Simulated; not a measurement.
# GdZn: energy against the spiral's wave vector — the program, plane waves and PAW

Space group Pm-3m (No. 221), 2 atoms in the cell of the first input below: a = 3.618 Å, b = 3.618 Å, c = 3.618 Å, α = 90.00°, β = 90.00°, γ = 90.00°.

The cell was built from a prototype of a structure type listed for this compound, at its measured volume, taken without relaxation (pressure -0.4 GPa with this functional, without spin–orbit coupling). Functional: PBE+U (Gd 7 eV).

Each state is solved self-consistently from atoms in the crystal's own cell, by the generalised Bloch theorem and without spin–orbit coupling. One of the inputs (q = (0.000, 0.500, 0.000)); the others differ in the wave vector alone:

```yaml
crystal:
  lattice:
    - [3.6180013998, 0.0, 0.0]
    - [0.0, 3.6180013998, 0.0]
    - [0.0, 0.0, 3.6180013998]
  atoms:
    - { symbol: Gd, position: [0.0, 0.0, 0.0], spin: 8.01, spin_axis: [1.0, 0.0, 0.0] }
    - { symbol: Zn, position: [0.5, 0.5, 0.5] }
basis:
  ecutwfc: 420
  ecutrho_ratio: 4
kpoints:
  mp_grid: { grid: [8, 8, 8] }
hamiltonian:
  xc: pbe
  hubbard: { sites: [{ species: Gd, l: f, u_eff: 7.0 }] }
scf:
  occupations: { method: gaussian, width: 0.05 }
  lower_state_search: "off"
output:
  forces: true
  stress: false
  eigenvalues: true
  populations: true
  hubbard: { sites: [{ species: Gd, l: f }] }
magnetization:
  noncollinear: true
  spin_orbit: false
  spin_spiral: { q: [0.0, 0.5, 0.0] }
```

```bash
dft run input.yaml --threads 4 --pin off --max-ram 9216MiB --backend cpu --events-out ev --progress --plain --runs-dir out
```

Time: 4.9 min on 4 threads of Arm Neoverse V1, on a shared host, peak memory 3 GiB.

Task: Rank these by energy, lowest first (extrapolated to zero smearing, counted from the spiral at q = 0, meV per cell).
A. q = (0.000, 0.500, 0.000)
B. q = (0.500, 0.500, 0.000)
C. q = (0.000, 0.000, 0.000)

Result: C (0.00), A (32.78), B (59.90).

| order | meV per cell | largest spin moment, Gaussian weights (μB) |
| --- | --- | --- |
| q = (0.000, 0.000, 0.000) | 0.00 | 6.91 |
| q = (0.000, 0.500, 0.000) | 32.78 | 6.88 |
| q = (0.500, 0.500, 0.000) | 59.90 | 6.87 |

The spin moment changes by 1 % over these states. 6 further states did not converge in the time given: q = (0.500, 0.500, 0.500), q = (0.000, 0.250, 0.000), q = (0.250, 0.250, 0.000), q = (0.250, 0.250, 0.250), q = (0.000, 0.125, 0.000), q = (0.000, 0.375, 0.000).

Caveats: each run may end in a state that is not the lowest; filled bands differ between k-points; only the orders listed are compared, and the order found in nature may be another, or none; the ferromagnetic state is metallic at this level, and the k-mesh was not tested.

Of the three orders computed, the ferromagnetic one is lowest, in line with the known ferromagnetism of GdZn. The other two are collinear antiferromagnets: ferromagnetic planes alternating along one cube axis at 32.78 meV, and ferromagnetic chains alternating along two at 59.90 meV. The Gd moment barely changes, as expected for a localised, half-filled 4f shell, so the energies mainly reflect coupling between moments rather than their formation. Direct 4f overlap is negligible; the coupling runs through conduction electrons, which the 4f spins polarise by intra-atomic exchange, chiefly in the Gd 5d states.

The chain order reverses twice as many nearest-neighbour Gd pairs as the layered one, yet costs somewhat less than double. This suggests a leading ferromagnetic nearest-neighbour coupling with contributions from more distant shells, as is usual for exchange carried by itinerant electrons. Two energy differences cannot separate those shells, so they do not by themselves fix a Curie temperature.
